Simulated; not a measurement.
# Pressure against volume in K3Li3P2

The structure comes from a generated guess, relaxed at this level; another structure or a mixture of phases may lie lower.

These are results of DFT PBE, scalar-relativistic, plane waves, PAW, not measurements. Plane waves to 420 eV, a 6×6×6 mesh through Γ for the 8-atom cell and 0.02 eV Gaussian smearing; no spin polarisation.

```cif
data_structure
_symmetry_space_group_name_H-M 'P 1'
_symmetry_Int_Tables_number 1
_cell_length_a 7.9448
_cell_length_b 7.9448
_cell_length_c 7.9448
_cell_angle_alpha 43.562
_cell_angle_beta 43.562
_cell_angle_gamma 43.562
_cell_volume 216.11
loop_
_atom_site_label
_atom_site_type_symbol
_atom_site_fract_x
_atom_site_fract_y
_atom_site_fract_z
_atom_site_occupancy
K1 K 0.50000 0.50000 0.50000 1
K2 K 0.10288 0.10288 0.10288 1
K3 K 0.89712 0.89712 0.89712 1
Li1 Li 0.50000 0.50000 0.00000 1
Li2 Li 0.00000 0.50000 0.50000 1
Li3 Li 0.50000 0.00000 0.50000 1
P1 P 0.74487 0.74487 0.74487 1
P2 P 0.25513 0.25513 0.25513 1
```

The cell was set to several volumes, with shape and atoms relaxed at each where symmetry leaves them free. Pressure is positive in compression, and energies count from the lowest row.

```csv
row,V (Å³/atom),P (GPa),ΔE (meV/atom),gap on mesh (eV)
1,23.773,2.98,26.7,1.54
2,24.583,2.04,14.1,1.43
3,25.393,?,?,?
4,26.204,0.56,1.3,1.25
5,27.014,-0.02,0.0,1.16
6,27.825,-0.53,1.4,1.08
7,28.635,-0.96,5.2,1.01
8,29.716,-1.42,13.2,0.90
```

Question: Find B = −V·ΔP/ΔV from rows 4 and 6 and from rows 1 and 2, and from the two its slope B′ and its value B0 at zero pressure.

Answer: Rows 4 and 6 give −(26.204 + 27.825)/2 × (-0.53 − (0.56))/(27.825 − 26.204) = 18.2 GPa at a mean pressure of 0.02 GPa. Rows 1 and 2 give −(23.773 + 24.583)/2 × (2.04 − (2.98))/(24.583 − 23.773) = 28.1 GPa at a mean pressure of 2.51 GPa. So B′ = (28.1 − 18.2)/(2.51 − (0.02)) = 3.98 and B0 = 18.2 − 3.98 × (0.02) = 18.1 GPa. A third-order Birch–Murnaghan fit to all the energies gives B0 = 18.0 GPa and B′ = 4.3.

Question: Estimate the pressure and energy of row 3.

Answer: From row 5, V0 = 27.014 × (1 + (-0.02)/18.1) = 26.984 Å³/atom. Murnaghan's form P = (B0/B′)·[(V0/V)^B′ − 1] gives (18.1/3.98) × [(26.984/25.393)^3.98 − 1] = 1.24 GPa; the computed pressure is 1.24 GPa, so the estimate is off by 0.00 GPa. The work of compression from row 4, with the mean of the two pressures, gives ΔE = 1.3 + (1.24 + 0.56)/2 × (26.204 − 25.393)/160.2 × 1000 = 5.9 meV/atom (1 eV/Å³ = 160.2 GPa); the computed value is 5.8 meV/atom.

Question: Fit the gap against pressure through the other rows and estimate it at the computed pressure of row 3.

Answer: Over the 7 rows the mean pressure is 0.3786 GPa and the mean gap is 1.196 eV. The sums of products of deviations are S_xx = 15.57 and S_xy = 2.195, so the slope is 2.195/15.57 = 0.141 (r = 0.99, rms misfit 0.02 eV). At 1.24 GPa the line gives 1.196 + (0.141) × (1.24 − 0.3786) = 1.32 eV. The computed value is 1.34 eV, so the line is off by -0.02 eV, no more than the largest miss among the fitted rows (0.04 eV).

Kohn–Sham gaps at this level usually fall short of measured ones. All volumes keep the k mesh of the relaxed cell. A later test with randomly moved atoms came back to the same energy, though modes that don't fit the test's cell weren't probed.

Wall time of the runs with 8 atoms in the input, where recorded: PBE cell relaxation (2 runs), 18 to 50 s each; PBE fixed-volume relaxation (7 runs), 32 to 44 s each. They ran on one thread of Arm Neoverse V2. Launch command: `dft run input.yaml --threads 1 --pin off --max-ram 2560MiB --backend cpu --events-out ev --progress --plain --runs-dir out`. This isn't a like-for-like benchmark. The hosts were shared, so the times are rough. The program was a development build.
